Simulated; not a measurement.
Theory: DFT PBE, scalar-relativistic, plane waves, PAW. Settings: cutoff 420 eV, Γ-centred meshes spaced at most about 0.3 Å⁻¹, and about 0.25 Å⁻¹ or finer for metals (2π included), Gaussian smearing. No spin polarisation.

These are static total energies at zero pressure.

Two forms of Mg₃Te were relaxed alike.

A. Space group P-6m2 (No. 187), hexagonal, a = 4.018 Å, c = 8.090 Å. Around Mg on a site of symmetry 3m lie 3 Te at 2.93 Å, 3 Mg at 3.24 Å and 1 Mg at 3.57 Å; Mg on a site of symmetry -6m2 is surrounded by 6 Mg at 3.24 Å, 6 Mg at 4.02 Å and 2 Te at 4.05 Å; around Te lie 6 Mg at 2.93 Å, 6 Te at 4.02 Å and 2 Mg at 4.05 Å.

B. Space group P4/mmm (No. 123), tetragonal, a = 4.757 Å, c = 4.340 Å. Around Mg on a site of symmetry mmm lie 4 Te at 3.22 Å and 8 Mg at 3.22–3.36 Å; Mg on a site of symmetry 4/mmm is surrounded by 8 Mg at 3.22 Å and 4 Te at 3.36 Å; around Te lie 12 Mg at 3.22–3.36 Å.

Question: Which form is favoured at zero pressure, and by what margin per atom?

Answer: B is lower, by 13 meV/atom. A has space group P-6m2 (No. 187), 28.3 Å³/atom and no gap on its mesh; B has Mg and Te ordered on fcc sites, space group P4/mmm (No. 123), 24.6 Å³/atom and no gap. Counting Mg atoms around Te (those within 1.25 times the shortest such distance or 1.15 times the sum of covalent radii, 1.27 where that leaves under three), A has Te 6 and B has Te 12. The denser one is the lower, and pressure would at first widen the difference. Both come from invented guesses.

For metals, differences of a few meV/atom aren't resolved. Spin–orbit coupling, which can matter for Te, is left out. Cells relaxed within their symmetry can be saddle points.
